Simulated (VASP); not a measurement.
**GeSe in VASP 6.6.1, single-point calculation**

INCAR

```
EDIFF = 1E-7
PREC = Accurate
LWAVE = .FALSE.
LREAL = .FALSE.
SIGMA = 0.02
ISMEAR = -1
ISIF = 2
NBANDS = 17
IBRION = -1
IVDW = 11
LASPH = .TRUE.
GGA = PE
ENCUT = 520
NSW = 0
NELM = 120
LCHARG = .FALSE.
```

KPOINTS

```
KPOINTS created by Atomic Simulation Environment
0
Gamma
8 8 8
0 0 0
```

POSCAR

```
Ge Se
 1.0000000000000000
     0.0000000000000000    2.8952172824000000    2.8952172824000000
     2.8952172824000000    0.0000000000000000    2.8952172824000000
     2.8952172824000000    2.8952172824000000    0.0000000000000000
 Ge  Se
   1   1
Cartesian
  0.0000000000000000  0.0000000000000000  0.0000000000000000
  2.8952172824000000  2.8952172824000000  2.8952172824000000
```

The recommended PBE PAW datasets give the neutral cell 20 valence electrons.

Command

```
mpirun -np 1 vasp_std
```

OSZICAR

```
N       E                     dE             d eps       ncg     rms          rms(c)
DAV:   1     0.114406935511E+03    0.11441E+03   -0.10084E+04  1057   0.231E+03
DAV:   2     0.511969432897E+01   -0.10929E+03   -0.10573E+03  1082   0.428E+02
DAV:   3    -0.819593705023E+01   -0.13316E+02   -0.13230E+02  1125   0.985E+01
DAV:   4    -0.854572600732E+01   -0.34979E+00   -0.34952E+00  1229   0.162E+01
DAV:   5    -0.855042413627E+01   -0.46981E-02   -0.46979E-02  1181   0.218E+00    0.269E+00
DAV:   6    -0.840996308071E+01    0.14046E+00   -0.39326E-01  1392   0.377E+00    0.155E+00
DAV:   7    -0.841197302501E+01   -0.20099E-02   -0.55525E-02  1115   0.114E+00    0.835E-01
DAV:   8    -0.841443806968E+01   -0.24650E-02   -0.83612E-03  1292   0.102E+00    0.157E-01
DAV:   9    -0.841413382286E+01    0.30425E-03   -0.14144E-03  1391   0.401E-01    0.486E-02
DAV:  10    -0.841419926524E+01   -0.65442E-04   -0.14535E-04  1176   0.965E-02    0.172E-02
DAV:  11    -0.841420214036E+01   -0.28751E-05   -0.18068E-05  1344   0.607E-02    0.299E-03
DAV:  12    -0.841420236251E+01   -0.22215E-06   -0.16829E-06  1311   0.166E-02    0.957E-04
DAV:  13    -0.841420224011E+01    0.12240E-06   -0.12982E-07   976   0.458E-03    0.454E-04
DAV:  14    -0.841420221149E+01    0.28624E-07   -0.21315E-08   712   0.119E-03
   1 F= -.88375375E+01 E0= -.88374985E+01  d E =-.780899E-04
```

Standard output (part)

```
POSCAR found type information on POSCAR GeSe
 POSCAR found :  2 types and       2 ions
 LDA part: xc-table for (Slater+PW92), standard interpolation
 POSCAR, INCAR and KPOINTS ok, starting setup
 WAVECAR not read
 entering main loop
```

From OUTCAR

```
k-points           NKPTS =     29   k-points in BZ     NKDIM =     29   number of bands    NBANDS=     17

   NELECT =      20.0000    total number of electrons

   dimension x,y,z NGX =    30 NGY =   30 NGZ =   30
   dimension x,y,z NGXF=    60 NGYF=   60 NGZF=   60

  energy-cutoff  :      520.00
  volume of cell :       48.54
      direct lattice vectors                 reciprocal lattice vectors
     0.000000000  2.895217282  2.895217282    -0.172698610  0.172698610  0.172698610
     2.895217282  0.000000000  2.895217282     0.172698610 -0.172698610  0.172698610
     2.895217282  2.895217282  0.000000000     0.172698610  0.172698610 -0.172698610

 k-points in reciprocal lattice and weights: KPOINTS created by Atomic Simulation Env
   0.00000000  0.00000000  0.00000000       0.002
   0.12500000  0.00000000  0.00000000       0.016
   0.25000000  0.00000000  0.00000000       0.016
   0.37500000  0.00000000  0.00000000       0.016
   0.50000000  0.00000000  0.00000000       0.008
   0.12500000  0.12500000  0.00000000       0.012
   0.25000000  0.12500000  0.00000000       0.047
   0.37500000  0.12500000  0.00000000       0.047
   ...

 E-fermi :   4.2697

 k-point     1 :       0.0000    0.0000    0.0000
  band No.  band energies     occupation
      1     -20.8913      2.00000
      2     -20.8913      2.00000
      3     -20.8907      2.00000
      4     -20.8907      2.00000
      5     -20.8907      2.00000
      6      -9.9270      2.00000
      7      -1.5819      2.00000
      8       2.2150      2.00000
      9       2.2150      2.00000
     10       2.2150      2.00000
     11       8.0656      0.00000
     12       8.0656      0.00000
     13       8.0656      0.00000
     14      10.4449      0.00000
     15      10.4449      0.00000
     16      10.4449      0.00000
     17      12.6269      0.00000

 k-point     2 :       0.1250    0.0000    0.0000
  band No.  band energies     occupation
      1     -20.8916      2.00000
      2     -20.8916      2.00000
      3     -20.8906      2.00000
      4     -20.8903      2.00000
      5     -20.8903      2.00000
      6      -9.7937      2.00000
      7      -2.1153      2.00000
      8       2.2284      2.00000
      9       2.2284      2.00000
     10       2.5384      2.00000
     11       7.3738      0.00000
     12       7.3977      0.00000
     13       7.3977      0.00000
     14      10.4244      0.00000
     15      10.8253      0.00000
     16      10.8253      0.00000
     17      13.6506      0.00000

 k-point     3 :       0.2500    0.0000    0.0000
  band No.  band energies     occupation
      1     -20.8922      2.00000
      2     -20.8922      2.00000
      3     -20.8903      2.00000
      4     -20.8891      2.00000
      5     -20.8891      2.00000
      6      -9.4249      2.00000
      7      -3.2283      2.00000
      8       2.2866      2.00000
      9       2.2866      2.00000
     10       3.1112      2.00000
     11       6.1650      0.00000
     12       6.2635      0.00000
     13       6.2635      0.00000
     14      10.8616      0.00000
     15      11.8931      0.00000
     16      11.8931      0.00000
     17      15.8786      0.00000

 ...

  Total      -0.65806    -0.65806    -0.65806    -0.00000     0.00000    -0.00000
  in kB     -21.72229   -21.72229   -21.72229    -0.00000     0.00000    -0.00000
  external pressure =      -21.72 kB  Pullay stress =        0.00 kB

 POSITION                                       TOTAL-FORCE (eV/Angst)
 -----------------------------------------------------------------------------------
      0.00000      0.00000      0.00000         0.000000      0.000000      0.000000
      2.89522      2.89522      2.89522         0.000000      0.000000     -0.000000
 -----------------------------------------------------------------------------------
    total drift:                               -0.000000      0.000000      0.000000

  FREE ENERGIE OF THE ION-ELECTRON SYSTEM (eV)
  ---------------------------------------------------
  free  energy   TOTEN  =        -8.8375375134 eV

  energy  without entropy=       -8.8374594235  energy(sigma->0) =       -8.83749847
```

It converged. Results: gap between bands v and c on the k mesh 0.14 eV; least direct gap on the k mesh 0.14 eV; pressure -2.2 GPa. Band v is the last that the valence electrons fill when counted band by band, and c is the next.

On sound settings PBE gives a gap of 0.14 eV on its mesh and a pressure of -3.3 GPa for the intended cell.

The run took about 18 s on one core of a shared host (Intel Xeon Platinum 8488C) and held 0.18 GiB at most.
